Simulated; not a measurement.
All numbers below come from DFT PBE, scalar-relativistic, plane waves, PAW. All cells share a 420 eV cutoff and Γ-centred k meshes spaced at most about 0.3 Å⁻¹ (about 0.25 or finer for metals, 2π included). No spin polarisation.

All energies are static (0 K, no zero-point motion).

Two relaxed structures of TiAl3:

A.

Space group I4/mmm (No. 139). a = 3.845 Å, b = 3.845 Å, c = 8.622 Å, α = 90.00°, β = 90.00°, γ = 90.00°
```csv
atom,site,symmetry,x,y,z
Ti,2a,4/mmm,0.0000,0.0000,0.0000
Al,2b,4/mmm,0.5000,0.5000,0.0000
Al,4d,-4m2,0.0000,0.5000,0.2500
```

B.

Space group P6_3/mmc (No. 194). a = 5.631 Å, b = 5.631 Å, c = 9.215 Å, α = 90.00°, β = 90.00°, γ = 120.00°
```
atom  site  symmetry       x       y       z
  Ti    2c      -6m2  0.3333  0.6667  0.2500
  Ti    2a      -3m.  0.0000  0.0000  0.0000
  Al    6g     .2/m.  0.5000  0.5000  0.5000
  Al    6h       mm2  0.6669  0.8334  0.7500
```

**Question.** Which is lower in energy, and by how much?

**Answer.** A is lower, by 60 meV/atom. A has the TiAl3 (D0_22) type, space group I4/mmm (No. 139), 15.9 Å³/atom and no gap on its mesh; B has Ti and Al ordered on dhcp sites, space group P6_3/mmc (No. 194), 15.8 Å³/atom and no gap. Counting all near atoms (those within 1.25 times the shortest distance at each site), A and B both have Ti 12, Al 12. Origin: A, reached from a Materials Project cell, among other starts; B, invented. The lowest form computed isn't among them: it has Ti and Al ordered on fcc sites, space group I4/mmm (No. 139), 15.8 Å³/atom and lies 5 meV/atom below the best shown. Checks on A: no imaginary mode at Γ (other wave vectors untested).

Cells relaxed within their symmetry can be saddle points. Some candidate types were left out of the draw beforehand, so a known form may be missing.
